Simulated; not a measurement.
All numbers below come from DFT PBE, scalar-relativistic, plane waves, PAW. All cells share a 420 eV cutoff and Γ-centred k meshes spaced about 0.3 Å⁻¹ or finer (0.25 for metals, 2π included). No spin polarisation.

Temperature and zero-point effects are left out.

Compare these two cells of Cd4Se, each relaxed at this level.

A.

```xyz
5
Lattice="4.2395 0.0000 0.0000 0.0000 4.2395 0.0000 0.0000 0.0000 7.8446" Properties=species:S:1:pos:R:3 pbc="T T T"
Cd    2.1198    0.0000    6.1501
Cd    0.0000    2.1198    1.6946
Cd    0.0000    0.0000    3.9223
Cd    2.1198    2.1198    3.9223
Se    0.0000    0.0000    0.0000
```

B.

```xyz
5
Lattice="4.1940 0.0000 0.0000 -2.0970 3.6322 0.0000 0.0000 0.0000 8.4791" Properties=species:S:1:pos:R:3 pbc="T T T"
Cd    0.0000    2.4214    1.5919
Cd    2.0970    1.2107    6.8871
Cd    2.0970    1.2107    3.3768
Cd    0.0000    2.4214    5.1023
Se    0.0000    0.0000    0.0000
```

Task: Which form is favoured at zero pressure, and by what margin per atom?

Result: A is lower, by 14 meV/atom. A has space group P-4m2 (No. 115), 28.2 Å³/atom and no gap on its mesh; B has space group P-3m1 (No. 164), 25.8 Å³/atom and no gap. Counting Cd atoms around Se (those within 1.25 times the shortest such distance or 1.15 times the sum of covalent radii), A has Se 4 and B has Se 6. The lower one is the more open, so pressure narrows the difference. In A, Cd on a site of symmetry 2mm has 2 Se at 2.71 Å and 4 Cd at 3.08 Å; Cd on a site of symmetry -4m2 is surrounded by 8 Cd at 3.00–3.08 Å; around Se lie 4 Cd at 2.71 Å; 1 more site not described. In B, Cd on its first site has 3 Se at 2.90 Å, 3 Cd at 3.01 Å and 1 Cd at 3.51 Å; Cd on its second site is surrounded by 6 Cd at 2.97–3.01 Å and 1 Cd at 3.51 Å; around Se lie 6 Cd at 2.90 Å. Both come from trial cells of a structure search.

For metals, differences of a few meV/atom aren't resolved. Cells relaxed within their symmetry can be saddle points.

Wall time of the runs, where recorded: PBE cell relaxation (2 runs, 5 atoms), 3.7 to 4.4 min each on one thread; PBE phonon run, 12 min on 3 threads. They ran on Arm Neoverse V1. Launch command of the longest: `dft run input.yaml --threads 3 --pin off --max-ram 7680MiB --backend cpu --events-out ev --progress --plain --runs-dir out`. The times give a sense of scale, and aren't a controlled comparison. The hosts were shared, and the program was a development build.
